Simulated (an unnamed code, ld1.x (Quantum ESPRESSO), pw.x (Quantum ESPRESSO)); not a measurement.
## rhenium: does the TM potential hold in the solid?

* Element: Re (Z = 75)
* Generator: ld1.x (Quantum ESPRESSO) 7.5
* Type: norm-conserving Troullier–Martins (Kleinman–Bylander form)
* Functional: PBE
* Relativity: scalar-relativistic
* Frozen core: [Xe] 4f14
* Valence charge: 7
* Reference configuration: 5d5 6s2 6p0
* Partial waves: 6s (bound): rc 2.60 bohr; 5d (bound): rc 1.65 bohr; 6p (bound, empty): rc 2.75 bohr
* Local potential: the p channel
* Core correction: Bessel-smoothed model core inside 0.80 bohr

Atomic tests: cutoffs needed: 35 Ry and 45 Ry (the cutoffs (Ry, on a coarse ladder) from which the occupation-weighted sum of valence levels, in a spherical-Bessel basis at the reference potential, stays within 10 and 1 mRy of its value at 400 Ry); ghost test: no extra level below or beside the all-electron valence levels (s, d, p, f tested) (spherical-Bessel basis up to 400 Ry, 20 bohr box); largest excitation error: -294 meV (all-electron minus pseudo) for 5d4 6s0 6p0, out of 7 test configurations.

Crystal test: bcc Re in pw.x 7.5, no spin, 15³ k-points, Fermi–Dirac smearing 0.01 Ry, cutoffs 55/220 Ry. The reference is all-electron LAPW (unnamed code) with the same functional, mesh and smearing; V0 and B0 come from Birch–Murnaghan fits to the pressures at five volumes. Errors are pseudo minus all-electron; Δ is the rms difference of the E(V) curves that follow from these fits, minima aligned, over ±6 % about the mean V0. Mesh and smearing are coarse, so the numbers serve the comparison and aren't converged zero-temperature values; the lattice is a test structure that the element need not adopt.

All-electron: a0 = 3.115 Å (V0 = 15.12 Å³/atom), B0 = 350.4 GPa.

Task: How far does the potential miss the all-electron equation of state?

Result: mean pressure error (GPa): +43.46. The pressure does not cross zero within the volumes sampled, so no fit is given. The largest radius (2.75 bohr) exceeds half the bond length (2.55 bohr), so the spheres overlap, which is one possible source of error among others. This is a poor potential for the solid. The free energy does not fall steadily as the cutoff rises, most likely since the density grid, which shrinks with it, is too coarse for the model core; the lower cutoffs are not converged.

```json
{"V (Å³/atom)": "14.327", "P all-electron (GPa)": "21.30", "P pseudo (GPa)": "74.62"}
{"V (Å³/atom)": "14.704", "P all-electron (GPa)": "10.39", "P pseudo (GPa)": "57.98"}
{"V (Å³/atom)": "15.081", "P all-electron (GPa)": "0.89", "P pseudo (GPa)": "43.55"}
{"V (Å³/atom)": "15.458", "P all-electron (GPa)": "-7.39", "P pseudo (GPa)": "31.38"}
{"V (Å³/atom)": "15.835", "P all-electron (GPa)": "-14.60", "P pseudo (GPa)": "20.37"}
```

Task: At the middle volume, how do free energy and pressure move when the wave cutoff is lowered (ecutrho kept at four times it)?

Result:

| cutoff (Ry) | shift of F (meV/atom) | shift of P (GPa) |
| --- | --- | --- |
| 25 | -570.0 | +145.51 |
| 33 | -549.8 | -2.13 |
| 44 | -24.0 | +10.26 |

Input at the middle volume:

```
&control
  calculation='scf', prefix='x', pseudo_dir='./', outdir='./tmp', tstress=.true., disk_io='none'
/
&system
  ibrav=0, nat=1, ntyp=1, ecutwfc=55, ecutrho=220, nbnd=11,
  occupations='smearing', smearing='fd', degauss=0.01
/
&electrons
  conv_thr=1e-09, mixing_beta=0.4, electron_maxstep=70
/
ATOMIC_SPECIES
Re 1.0 Re.UPF
CELL_PARAMETERS angstrom
  -1.55640774 1.55640774 1.55640774
  1.55640774 -1.55640774 1.55640774
  1.55640774 1.55640774 -1.55640774
ATOMIC_POSITIONS crystal
Re 0.0000 0.0000 0.0000
K_POINTS automatic
15 15 15 0 0 0
```

```bash
pw.x < Re.scf.in > Re.scf.out
```

Lines of the output:

```
Message from routine setup:
     using ibrav=0 with symmetry is DISCOURAGED, use correct ibrav instead
     lattice parameter (alat)  =       5.0943  a.u.
     unit-cell volume          =     101.7716 (a.u.)^3
     number of electrons       =         7.00
     number of Kohn-Sham states=           11
     kinetic-energy cutoff     =      55.0000  Ry
     charge density cutoff     =     220.0000  Ry
     scf convergence threshold =      1.0E-09
     Exchange-correlation= PBE
     number of k points=   120  Fermi-Dirac smearing, width (Ry)=  0.0100
     iteration #  1     ecut=    55.00 Ry     beta= 0.40
     total energy              =    -135.56610044 Ry
     estimated scf accuracy    <       0.01808754 Ry
     iteration #  2     ecut=    55.00 Ry     beta= 0.40
     total energy              =    -135.56567950 Ry
     estimated scf accuracy    <       0.00365387 Ry
     iteration #  3     ecut=    55.00 Ry     beta= 0.40
     total energy              =    -135.56607089 Ry
     estimated scf accuracy    <       0.00012595 Ry
     iteration #  4     ecut=    55.00 Ry     beta= 0.40
     total energy              =    -135.56607680 Ry
     estimated scf accuracy    <       0.00000131 Ry
     iteration #  5     ecut=    55.00 Ry     beta= 0.40
     total energy              =    -135.56607668 Ry
     estimated scf accuracy    <       0.00000040 Ry
     iteration #  6     ecut=    55.00 Ry     beta= 0.40
     total energy              =    -135.56607675 Ry
     estimated scf accuracy    <          5.7E-09 Ry
     iteration #  7     ecut=    55.00 Ry     beta= 0.40
     total energy              =    -135.56607675 Ry
     estimated scf accuracy    <          1.9E-09 Ry
     iteration #  8     ecut=    55.00 Ry     beta= 0.40
     the Fermi energy is    18.0404 ev
!    total energy              =    -135.56607675 Ry
     estimated scf accuracy    <          1.7E-10 Ry
     smearing contrib. (-TS)   =      -0.00541845 Ry
     The total energy is F=E-TS. E is the sum of the following terms:
     one-electron contribution =      14.94092274 Ry
     hartree contribution      =       0.48526817 Ry
     xc contribution           =    -120.67211592 Ry
     ewald contribution        =     -30.31473329 Ry
     convergence has been achieved in   8 iterations
          total   stress  (Ry/bohr**3)                   (kbar)     P=      435.45
     Message from routine punch:
     Nothing written, as per user request (disk_io='none')
```

The run at the middle volume (120 k-points, 8 iterations) took about 7.4 s on one core of a shared host (Neoverse-V2, 96 threads, 742 GiB, load 44).
